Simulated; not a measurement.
Computed with an electronic-structure code, DFT PBE, scalar-relativistic, plane waves, PAW. All cells share a 420 eV cutoff and Γ-centred k meshes spaced about 0.3 Å⁻¹ or finer (0.25 for metals, 2π included). No spin polarisation.

Relaxed structures of ZnSe4, with energies over the first row. Coordination counts Se atoms around Zn (those within 1.25 times the shortest such distance or 1.15 times the sum of covalent radii).

```csv
#,form,sites,V (Å³/atom),coordination,ΔE (meV/atom)
1,C2,"Zn 2a; Se 4c, 4c",26.0,Zn 4,0
2,P2_1/m,"Zn 2e; Se 2e, 2e, 2e, 2e",29.2,Zn 4,15
3,R-3m,"Zn 3a; Se 6c, 6c",21.4,Zn 6,81
4,I4/m,Zn 2a; Se 8h,27.2,Zn 4,136
5,Cmmm,Zn 2c; Se 8n,28.0,Zn 4,172
```

A further structure, relaxed alike:

```cif
data_structure
_symmetry_space_group_name_H-M 'P6_3/mmc'
_symmetry_Int_Tables_number 194
_cell_length_a 9.3301
_cell_length_b 9.3301
_cell_length_c 4.9299
_cell_angle_alpha 90.000
_cell_angle_beta 90.000
_cell_angle_gamma 120.000
_cell_volume 371.66
loop_
_atom_site_label
_atom_site_type_symbol
_atom_site_symmetry_multiplicity
_atom_site_Wyckoff_symbol
_atom_site_fract_x
_atom_site_fract_y
_atom_site_fract_z
_atom_site_occupancy
Zn1 Zn 2 d 0.33333 0.66667 0.75000 1
Se1 Se 6 h 0.48259 0.51741 0.75000 1
Se2 Se 2 b 0.00000 0.00000 0.75000 1
```

**Question.** Place it among the others.

**Answer.** It is the highest, 259 meV/atom above row 1, with space group P6_3/mmc (No. 194) and 37.2 Å³/atom. Counting Se atoms around Zn, this cell has Zn 3 and row 1 has Zn 4. This cell holds Se–Se chains (shortest 2.46 Å); row 1 holds Se–Se units of three or more atoms (shortest 2.30 Å). Zn has 3 Se at 2.41 Å; Se on a site of symmetry mm2 is surrounded by 1 Zn at 2.41 Å and 2 Se at 2.53 Å; around Se on a site of symmetry -6m2 lie 2 Se at 2.46 Å.

The k mesh leaves some 4 meV/atom of noise in the energy of each metallic cell. Weakly bound directions are ill-defined at this level, which has no dispersion term (P2_1/m, Cmmm), and this can change margins and order among such cells. With atoms moved at random, row 1 came back. Row 2, row 3, row 4, row 5 and the further cell had no clear such test and can be saddle points.

Wall time of the runs, where recorded: PBE cell relaxation (6 runs, 5 to 10 atoms), 47 s to 20 min each on one thread; PBE phonon run, 17 min on 3 threads. They ran on Intel Xeon at 2.7 GHz. Launch command of the longest: `dft run input.yaml --threads 1 --pin off --max-ram 2560MiB --backend cpu --events-out ev --progress --plain --runs-dir out`. This isn't a like-for-like benchmark. The hosts were shared with other jobs. The program was a development build.
